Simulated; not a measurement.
OsO$_{2}$, a known structure type with other elements, at an estimated volume

```
Os O
1.0
     4.70325    0.00000    0.00000
     0.00000    4.70325    0.00000
     0.00000    0.00000    3.09169
Os O
2 4
Direct
  0.00000 0.00000 0.00000
  0.50000 0.50000 0.50000
  0.30400 0.30400 0.00000
  0.69600 0.69600 0.00000
  0.80400 0.19600 0.50000
  0.19600 0.80400 0.50000
```

Level: r2SCAN, with U = 2.8 eV and J = 0.46 eV on Os d (all-electron-ortho-atomic projectors), spin-orbit coupling; 500 eV; 4×4×6 Γ-centred mesh; fermi-dirac occupations (width 0.0384 eV); the program, fixed geometry.

The state carries no moments; the state need not be the lowest.

Electronic structure: It is a metal, with about 1.8 states/eV a cell as the mean within 0.25 eV of the Fermi level, mostly Os d (68 %) and O p (30 %).
Stress: The pressure is -9.5 GPa (compression positive), so with the atoms held at these fractions the cell would first shrink. The principal stresses -15.0, -15.0, 1.5 GPa differ, so its shape would change too.
Charges: Bader charges in e: Os +2.04, O -1.02. In the mean Os gives up most and O takes most.
Forces: The largest is on O3 (and as large on other atoms): 0.11 eV/Å, components (-0.08, -0.08, 0.00). It makes 0° with the line to a nearest neighbour, Os1 at 2.02 Å, pointing towards it.

Origin: a known structure type with other elements, at an estimated volume, so it need not be a known compound. Caveats: started without moments under time reversal, so no moment could form; the k mesh is coarse if the cell is a metal.

Cost: the run behind this (6 atoms in its input) needed 91 s (wall time) on 2 threads (processor not recorded). The program was a development build.
